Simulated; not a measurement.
**¹⁷O NMR of the central transition in WO₃ at a changed volume**

Cell: a structure deposited in the COD, relaxed with PBE at fixed cell and then changed (volume scaled by 1.02, ions relaxed).

Space group P4/nmm:1 (No. 129); a = 5.5948, c = 3.7698 Å.

| site | Wyckoff | site symmetry | x | y | z |
| --- | --- | --- | --- | --- | --- |
| W | 2c | 4mm | 0.5000 | 0.0000 | 0.9844 |
| O3 | 2c | 4mm | 0.5000 | 0.0000 | 0.4988 |
| O5 | 4d | ..2/m | 0.2500 | 0.7500 | 0.0000 |

One atom of each set is listed.

Computed with an electronic-structure code: DFT, PBE, plane waves and PAW, scalar-relativistic, 420 eV cutoff, Γ-centred 6×6×8 k-points, Fermi–Dirac smearing 0.02 eV.

¹⁷O has I = 5/2 and Q = -25.58 mb (Pyykkö 2018); at 11.7 T its Larmor frequency is ν₀ = 67.6 MHz. Only the quadrupole interaction is simulated: positions count from each site's isotropic chemical shift, and J coupling is left out, as are shift anisotropy and dipolar coupling, which fast spinning averages.

(1) What does the ¹⁷O spectrum (fast magic-angle spinning) show for each site?

Results:

(1) 

| site | first shell | C_Q (MHz) | η | P_Q (MHz) | δ_QIS (ppm) | breadth (kHz) |
| --- | --- | --- | --- | --- | --- | --- |
| O3 | 2 W at 1.83–1.94 Å, angle 180° | -1.22 | 0.00 | 1.22 | -1.96 | 0.283 |
| O5 | 2 W at 1.98 Å, angle 180° | -3.15 | 0.26 | 3.18 | -13.3 | 2.05 |

δ_QIS = −(ν_Q²/30ν₀²)[I(I+1) − 3/4](1 + η²/3) × 10⁶ ppm with ν_Q = 3|C_Q|/[2I(2I−1)]; it falls as 1/B₀² in ppm, and the breadth as 1/B₀ in kHz.

An axis of threefold or higher order runs through O3, so V_zz lies along it and η is zero. At O5 V_zz points along the line of its two bonds (within 4°).

Without spin–orbit coupling the gradients at and beside W can be off by some per cent, at some sites by more. With a gap of 0.5 eV on this mesh, the gradients can still move by some per cent as the k-mesh gets denser. At this changed cell the PBE pressure is -9 GPa. The database positions were far from equilibrium, so the relaxed structure may not be the compound's real one.

The relaxation (6 steps) took 31 s of wall time (31 s of CPU time) and 0.58 GiB at its peak, on 1 thread of Intel Xeon 6975P-C (Granite Rapids) (x86_64; 16 cores open to the job, memory cap 3.0 GiB, no GPU), a shared host with a load of 0.1 a core.
